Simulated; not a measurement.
All numbers below come from DFT PBE, scalar-relativistic, plane waves, PAW. Settings: cutoff 420 eV, Γ-centred meshes spaced at most about 0.3 Å⁻¹, and about 0.25 Å⁻¹ or finer for metals (2π included), Gaussian smearing. Spin is collinear in cells that carry moments; the others ran without spin or lost their moments.

All energies are static (0 K, no zero-point motion).

Task: Which of these relaxed structures of TiAl₅ is the lowest in energy?
A.
(parallel moments up to 0.8 μB)
Space group P6/mmm (No. 191). a = 5.193 Å, b = 5.193 Å, c = 4.493 Å, α = 90.00°, β = 90.00°, γ = 120.00°
```json
{"atom": "Al", "site": "3g", "symmetry": "mmm", "x": "0.5000", "y": "0.0000", "z": "0.5000"}
{"atom": "Al", "site": "2c", "symmetry": "-6m2", "x": "0.3333", "y": "0.6667", "z": "0.0000"}
{"atom": "Ti", "site": "1a", "symmetry": "6/mmm", "x": "0.0000", "y": "0.0000", "z": "0.0000"}
```

B.
(no moments)
Space group I4/mmm (No. 139). a = 6.589 Å, b = 6.589 Å, c = 5.481 Å, α = 90.00°, β = 90.00°, γ = 90.00°
| atom | site | symmetry | x | y | z |
| --- | --- | --- | --- | --- | --- |
| Ti | 2b | 4/mmm | 0.0000 | 0.0000 | 0.5000 |
| Al | 8f | ..2/m | 0.2500 | 0.2500 | 0.2500 |
| Al | 2a | 4/mmm | 0.0000 | 0.0000 | 0.0000 |

C.
(no moments)
Space group P-6m2 (No. 187). a = 2.873 Å, b = 2.873 Å, c = 13.964 Å, α = 90.00°, β = 90.00°, γ = 120.00°
```json
{"atom": "Ti", "site": "1e", "symmetry": "-6m2", "x": "0.6667", "y": "0.3333", "z": "0.0000"}
{"atom": "Al", "site": "2g", "symmetry": "3m.", "x": "0.0000", "y": "0.0000", "z": "0.8376"}
{"atom": "Al", "site": "2i", "symmetry": "3m.", "x": "0.6667", "y": "0.3333", "z": "0.6715"}
{"atom": "Al", "site": "1b", "symmetry": "-6m2", "x": "0.0000", "y": "0.0000", "z": "0.5000"}
```

Result: B. The next of these, C, lies 27 meV/atom higher. Forms: B I4/mmm; C P-6m2; A CaCu5 type, P6/mmm. Counting all near atoms (those within 1.25 times the shortest distance at each site; a plus sign parts nearer from farther groups; a slash parts the counts of unlike sites): B has Ti 10, Al 10/6+4; C has Ti 12, Al 12; A has Ti 6+12, Al 8/6+6. All come from invented guesses.

The k mesh leaves some 4 meV/atom of noise in the energy of each metallic cell. The magnetic state reached may not be the lowest. Cells relaxed within their symmetry can be saddle points. Some candidate types were left out of the draw beforehand, so a known form may be missing.
